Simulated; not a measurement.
A crystal relaxed with r2SCAN has space group Pm (No. 6) and a = 5.674 Å, b = 3.488 Å, c = 6.264 Å, β = 90.5°.

```
atom  site       x       y       z
  Xx    1a  0.7963  0.0000  0.3422
  Sc    1b  0.2783  0.5000  0.1372
   O    1a  0.2944  0.0000  0.3297
   O    1b  0.6383  0.5000  0.1442
   O    1a  0.0163  0.0000  0.9711
  Sc    1b  0.7483  0.5000  0.8255
  Sc    1a  0.2522  0.0000  0.6796
   O    1b  0.3577  0.5000  0.8284
   O    1a  0.6293  0.0000  0.6794
   O    1b  0.9890  0.5000  0.5626
```

r2SCAN gives an indirect gap of 3.62 eV, from Γ to D; the least direct gap is 3.70 eV at Γ. The PBE gap is indirect, 3.21 eV (Γ to D), below the direct gap of 3.25 eV at Γ. Meshes: r2SCAN 4×8×4, PBE 4×8×4. r2SCAN's ε∞ is 4.5, 4.7 and 4.8 along x, y and z.

Q: Which element is Xx?
A. Lu
B. La
C. Y

A: B. Xx is La: LaSc3O6 on the sites of A-La2O3 (relaxed group Pm). Around La lie 8 O at 2.32–2.85 Å; around Sc lie 6 O at 1.99–2.51 Å; around O lie 3 Sc at 2.12–2.21 Å and 2 La at 2.83–2.85 Å; around O lie 2 Sc at 2.04–2.10 Å and 2 La at 2.32 Å; around O lie 5 Sc at 2.27–2.51 Å and 1 La at 2.65 Å; around Sc lie 7 O at 2.08–2.48 Å; around Sc lie 7 O at 2.06–2.41 Å; around O lie 4 Sc at 1.99–2.22 Å (further sites aren't listed).

Values at 0 K without nuclear motion; spin polarisation is off, and the phase may be a hypothetical one.

The runs are scalar-relativistic, without spin-orbit coupling.

Timing: 5 timed runs behind this (inputs of 10 atoms) needed 21 s to 4.4 min of wall time each (median 2.1 min), on 4 threads of Arm Neoverse V1. Of these: PBE band structure, 21 s; r2SCAN single point, 36 s; PBE relaxation, 2.1 min; r2SCAN relaxation, 3 min. Each time covers all that its run computed. The hosts were shared with other jobs. The program was a development build.
